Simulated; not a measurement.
```yaml
crystal:
  lattice:
    - [3.474481057, 0.0, 0.0]
    - [0.0, 3.474481057, 0.0]
    - [0.0, 0.0, 3.474481057]
  atoms:
    - { symbol: "Y", position: [0.0, 0.0, 0.0] }
    - { symbol: Cu, position: [0.5, 0.5, 0.5] }
basis:
  ecutwfc: 420
  ecutrho_ratio: 4
kpoints:
  mp_grid: { grid: [6, 6, 6] }
hamiltonian:
  xc: pbe
scf:
  occupations: { method: gaussian, width: 0.05 }
output:
  forces: true
  stress: true
  eigenvalues: true
```

Q: What does this input ask for?

A: It asks for a single-point calculation of YCu with PBE (scalar-relativistic), a cutoff of 420 eV (density cutoff 4 times that), a Γ-centred 6×6×6 mesh and Gaussian smearing of 0.05 eV, without spin polarisation. Forces, stress and eigenvalues are wanted.

Q: How large is the problem?

A: 30 valence electrons, 799 plane waves at Γ, 48 symmetry operations and 20 irreducible k-points; it took 6 SCF iterations in all.

Launched as:
```sh
dft run input.yaml --threads 2 --pin off --max-ram 2662MiB --backend cpu --events-out ev --progress --plain --runs-dir out
```

Q: About how long does the run take on 2 threads of Arm Neoverse V1, on a shared host, and how much memory does it need?

A: About 0.66 s, with a peak of 0.29 GiB.

The start was a prototype's sites filled with these elements, not a measured cell.
